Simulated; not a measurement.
## Run, RbGeBr₃

The input, for the program (plane waves, PAW):

```yaml
crystal:
  lattice:
    - [8.337668, 0.0, 0.0]
    - [0.0, 7.244836, 0.0]
    - [-1.703178, 0.0, 5.809365]
  atoms:
    - { symbol: Ge, position: [0.1205, 0.25, 0.0738] }
    - { symbol: Ge, position: [0.8795, 0.75, 0.9262] }
    - { symbol: Br, position: [0.1256, 0.25, 0.6761] }
    - { symbol: Br, position: [0.8744, 0.75, 0.3239] }
    - { symbol: Br, position: [0.3233, 0.0062, 0.1878] }
    - { symbol: Br, position: [0.6767, 0.5062, 0.8122] }
    - { symbol: Br, position: [0.6767, 0.9938, 0.8122] }
    - { symbol: Br, position: [0.3233, 0.4938, 0.1878] }
    - { symbol: Rb, position: [0.7057, 0.25, 0.3257] }
    - { symbol: Rb, position: [0.2943, 0.75, 0.6743] }
  symmetry: { tolerance: 0.0003 }
kpoints:
  mp_grid: { grid: [3, 4, 5], shift: [0, 0, 0] }
  band_path:
    path:
      - [0.0, 0.0, 0.0]
      - [0.0, -0.5, 0.0]
      - [-0.5, -0.5, 0.0]
      - [-0.5, 0.0, 0.0]
      - [0.0, 0.0, 0.0]
      - [-0.5, 0.0, 0.5]
      - [-0.5, -0.5, 0.5]
      - [0.0, -0.5, 0.0]
      - [0.0, -0.5, 0.5]
      - [0.0, 0.0, 0.5]
      - [0.0, 0.0, 0.0]
    npoints: 6
magnetization:
  spin_polarized: false
scf:
  occupations: { method: gaussian, width: 0.0423 }
  lower_state_search: "off"
  max_iter: 200
hamiltonian:
  pseudopotentials: { kind: paw }
  xc: r2scan
basis:
  ecutwfc: 500
  fft_grid_basis: typed
output:
  forces: true
  stress: true
  eigenvalues: true
  bader: true
  populations: true
  elf: true
  write_potential: true
  volumetric_format: npy
  dos:
    e_range: [-12, 8]
    de: 0.05
    projected: { site_lists: { Br: [Br], Ge: [Ge], Rb: [Rb] } }
checkpoint:
  read: saved_state
```

The saved state is an earlier solution for the same cell, perhaps on another mesh. 

Parts of the output:

```
Pseudopotentials: kind: paw
Pseudopotential: Ge, paw, valence charge 14, recommended cutoff 500 eV (meta_gga), Ge.paw
Pseudopotential: Br, paw, valence charge 7, recommended cutoff 500 eV (meta_gga), Br.paw
Pseudopotential: Rb, paw, valence charge 9, recommended cutoff 500 eV (meta_gga), Rb.paw
Functional definition: r2SCAN
  exchange = r2scan_x(k0 = k0, k1 = k1, a1 = a1)
  correlation = r2scan_c
Crystal: 10 atoms, lattice volume = 350.915 Å³
Basis set: ecut = 500 eV, 8857 PW (Γ), exchange–correlation on 256×216×180 points (64 copies of the dense FFT grid, shifted against one another)
Bands: 54, of which v1, the nominal top of the filled ones, is band 44 counted from 1 (43 counted from 0)
Symmetry: 4 space group operations
Space group: P21/m (ITA 11), of the structure as read, at distance tolerance 2.1e-3 Å
k-points: 24 of 60
Initial density: read from a saved state, or passed on in memory by an earlier SCF of this step, an earlier step, the calling program or the single point that the run made first
Functional: x = r2scan, c = r2scan; τ floored in thin density (d = 2e-4 eV/Å³)
SCF iter   1: F=-31930.7597 eV  Δρ=4.71e-4  dr2=3.09e-4  dr2_τ=1.84e-4
SCF iter   2: F=-31930.7598 eV  Δρ=2.48e-4  dr2=8.96e-5  dr2_τ=4.85e-5
SCF iter   3: F=-31930.7600 eV  Δρ=3.03e-5  dr2=4.92e-6  dr2_τ=4.06e-7
SCF iter   4: F=-31930.7600 eV  Δρ=1.07e-5  dr2=3.50e-7  dr2_τ=6.80e-8
SCF iter   5: F=-31930.7600 eV  Δρ=2.74e-6  dr2=2.13e-8  dr2_τ=4.03e-9
Free energy (F): -31930.7600 eV
Harris-Foulkes:  -31930.7600 eV  (|F-HF|=1.30e-8)
Internal energy: -31930.7600 eV  (E = F + TS)
E sigma→0 (E₀):  -31930.7600 eV
Fermi energy:    4.0210 eV
--- Per-component energies (eV) ---
  E_band       = -788.2726
  E_kinetic    = 1411.9079
  E_local      = -8903.4957  (includes V_loc(G=0)·N_el)
  E_nonlocal   = 1597.0902
  E_hartree    = 3473.0890
  E_xc         = -1893.0921
  E_vxc        = -1126.6103  (∫ρ·V_xc dr)
  E_paw        = -22950.0580  (= ΣΔE_a)
  E_vpaw       = -772.9236  (= ΣTr[D̂ρ^β])
  E_aug_tail   = 0.0000  (compensation charges beyond the density's cutoff)
  E_vtau       = 59.5860  (kinetic-family band-sum trace: ∫τ·v_τ [+ j·A + Jᵃ·Aᵃ] dr)
  E_ewald      = -4662.7868
  E_core_change = -3.4145  (= ΣΔE_core)
  E_smearing   =  0.0000  (= −TS)
--- Forces (eV/Å), atoms counted from 1 ---
  atom   1  Ge    -0.8488     0.0000     0.1815
  atom   2  Ge     0.8488     0.0000    -0.1815
  atom   3  Br     0.1104     0.0000    -0.6598
  atom   4  Br    -0.1104     0.0000     0.6598
  atom   5  Br     0.3579    -0.5761     0.2430
  atom   6  Br    -0.3579    -0.5761    -0.2430
  atom   7  Br    -0.3579     0.5761    -0.2430
  atom   8  Br     0.3579     0.5761     0.2430
  atom   9  Rb     0.0794     0.0000    -0.0141
  atom  10  Rb    -0.0794     0.0000     0.0141
--- Stress (GPa, compression-positive) ---
        1.0624       0.0000       0.2572
        0.0000       2.1801       0.0000
        0.2572       0.0000       1.9928
  P = ⅓ Tr σ = 1.7451 GPa (17.451 kbar)
--- Löwdin populations: 10 sites ---
  site symbol       q [e]
     0     Ge     13.7327
     1     Ge     13.7327
     2     Br      7.2806
     3     Br      7.2806
     4     Br      7.2727
     5     Br      7.2727
     6     Br      7.2727
     7     Br      7.2727
     8     Rb      8.2926
     9     Rb      8.2926
  spilling = 0.0034 (of n_electrons = 88.0000)
--- Bader charges: 10 sites ---
  site symbol  charge [e]  shift [e]
     0     Ge      0.9314     0.0002
     1     Ge      0.9314     0.0002
     2     Br     -0.6019     0.0000
     3     Br     -0.6019     0.0000
     4     Br     -0.5981     0.0001
     5     Br     -0.5981     0.0001
     6     Br     -0.5981     0.0001
     7     Br     -0.5981     0.0001
     8     Rb      0.8668     0.0000
     9     Rb      0.8668     0.0000
```

Origin: a known structure type with other elements, at an estimated volume, so it need not be a known compound.

The run behind this (10 atoms in its input) took 2.3 min (wall time) on one thread (processor not recorded). The program was a development build.
